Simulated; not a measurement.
An input:

```yaml
crystal:
  lattice:
    - [-1.9276154318, 1.5815069257, 1.4104757282]
    - [1.5815069257, -1.9276154318, 1.4104757282]
    - [3.5077969532, 3.5077969532, -2.044374091]
  atoms:
    - { symbol: Ti, position: [0.9585079447, 0.0414920553, 1.0] }
    - { symbol: Ti, position: [0.7914920553, 0.2085079447, 0.5] }
hamiltonian:
  xc: lda
  pseudopotentials:
    kind: paw
    paw:
      Ti: "pseudopotentials/Ti.paw"
basis:
  ecutwfc: 420
  fft_grid_basis: typed
kpoints:
  mp_grid: { grid: [23, 23, 12], shift: [0, 0, 0] }
magnetization:
  spin_polarized: false
scf:
  occupations: { method: fermi_dirac, width: 0.1 }
```

Terminal output

```
Warning: the record states the generating functional pbe (its physics header spells it `PBE`), which answers neither for hamiltonian.xc's functional nor for the lda family's — results may be inconsistent (PPs are generated against a specific XC)
Engine: dft, aarch64-unknown-linux-gnu
Pseudopotentials: kind: paw
Pseudopotential: Ti, paw, valence charge 12, recommended cutoff 420 eV (normal) 
Functional definition: SPW92
  exchange = slater_x
  correlation = pw_c
Crystal: 2 atoms, lattice volume = 32.241 Å³
Basis set: ecut = 420 eV, 615 PW (Γ)
Bands: 16, of which v1, the nominal top of the filled ones, is band 12 counted from 1 (11 counted from 0)
Symmetry: 4 space group operations
Space group: C2/c (ITA 15), of the structure as read, at distance tolerance 3.2e-5 Å
k-points: 1668 of 6348
Non-local potential: Ti, projectors of the file, l = 0: 3, l = 1: 2, l = 2: 3, l = 3: 1
PAW form: soft (Blöchl's): semilocal exchange-correlation on the pseudo side does not see the compensation charge
PAW frozen core: Ti, regenerated for the run's functional, and the local potential with it (the file was generated under x = pbe(κ = 0.804, μ = 0.2195149727645171), c = pbe(β = 0.06672455060314922))
PAW one-centre angular grid: Ti, 590 points (default); XC on 64 Gauss nodes
Initial density: superposition of atomic densities (neutral atoms: chi_scale 0, normalization atom), corrected by the library's trained network
Initial wavefunctions: pseudopotential atomic-orbital guess
Functional: x = slater, c = lda
SCF iter   1: F=—  HF=-4900.639512 eV  |F-HF|=—  |Δ(HF+E_count)|=         —  Δρ=6.39e-3  dr2=5.61e-3  ethr=1.77e-3  ⟨swp⟩=4.4  Hψ=250722  notcnv=0  defer=27
automatic band count: the SCF goes on with 20 bands, as 16 were too few: the levels above may hold too much charge
SCF iter   2: F=—  HF=-4900.637919 eV  |F-HF|=—  |Δ(HF+E_count)|=   1.59e-3  Δρ=3.25e-3  dr2=1.40e-3  ethr=2.34e-5  ⟨swp⟩=1.0  Hψ=46704  notcnv=0  defer=27
SCF iter   3: F=—  HF=-4900.637771 eV  |F-HF|=—  |Δ(HF+E_count)|=   1.48e-4  Δρ=2.91e-4  dr2=1.05e-5  ethr=5.83e-6  ⟨swp⟩=2.6  Hψ=48411  notcnv=0  defer=27
SCF iter   4: F=—  HF=-4900.637774 eV  |F-HF|=—  |Δ(HF+E_count)|=   3.37e-6  Δρ=1.97e-5  dr2=7.55e-8  ethr=4.36e-8  ⟨swp⟩=1.6  Hψ=42671  notcnv=0  defer=27
iter 5 did not close the SCF: its close was put off for the readings that it lacked (scf_convergence_deferred on its scf_iter line)
SCF iter   5: F=-4900.637775 eV  HF=-4900.637775 eV  |F-HF|=4.52e-9  |Δ(HF+E_count)|=   3.12e-8  Δρ=5.14e-6  dr2=6.42e-9  ethr=3.14e-10  ⟨swp⟩=2.7  Hψ=54311  notcnv=0  defer=27
SCF iter   6: F=-4900.637775 eV  HF=-4900.637775 eV  |F-HF|=8.55e-11  |Δ(HF+E_count)|=   1.83e-9  Δρ=6.23e-7  dr2=8.22e-11  ethr=2.68e-11  ⟨swp⟩=1.0  Hψ=95190  notcnv=0
SCF 1 converged in 6 iterations: F = -4900.637775 eV  dr2 = 8.22e-11
SCF converged after 6 iterations
Free energy (F): -4900.637775 eV
Harris-Foulkes:  -4900.637775 eV  (|F-HF|=8.55e-11)
Internal energy: -4900.564525 eV  (E = F + TS)
E sigma→0 (E₀):  -4900.601150 eV
Entropy (-TS):   -0.073250 eV (-36.625 meV/atom)
Fermi energy:    14.247422 eV
--- Per-component energies (eV) ---
  E_band       = -286.050431
  E_kinetic    = 548.286330
  E_local      = -1551.538728  (includes V_loc(G=0)·N_el)
  E_nonlocal   = 24.513523
  E_hartree    = 640.775469
  E_xc         = -194.317817
  E_vxc        = -244.584454  (∫ρ·V_xc dr)
  E_paw        = -1998.554651  (= ΣΔE_a)
  E_vpaw       = -344.278607  (= ΣTr[D̂ρ^β])
  E_aug_tail   = 0.000205  (compensation charges beyond the density's cutoff)
  E_ewald      = -2370.380756
  E_core_change = 0.651901  (= ΣΔE_core)
  E_smearing   = -0.073250  (= −TS)
  E_closure    = 0.000000  (closes the sum)
  Σ components = -4900.637775   (vs F -4900.637775, Δ=0.00e0)
```

The run behind this (2 atoms in its input) took 25 s (wall time) on 2 threads (processor not recorded). The program was a development build.
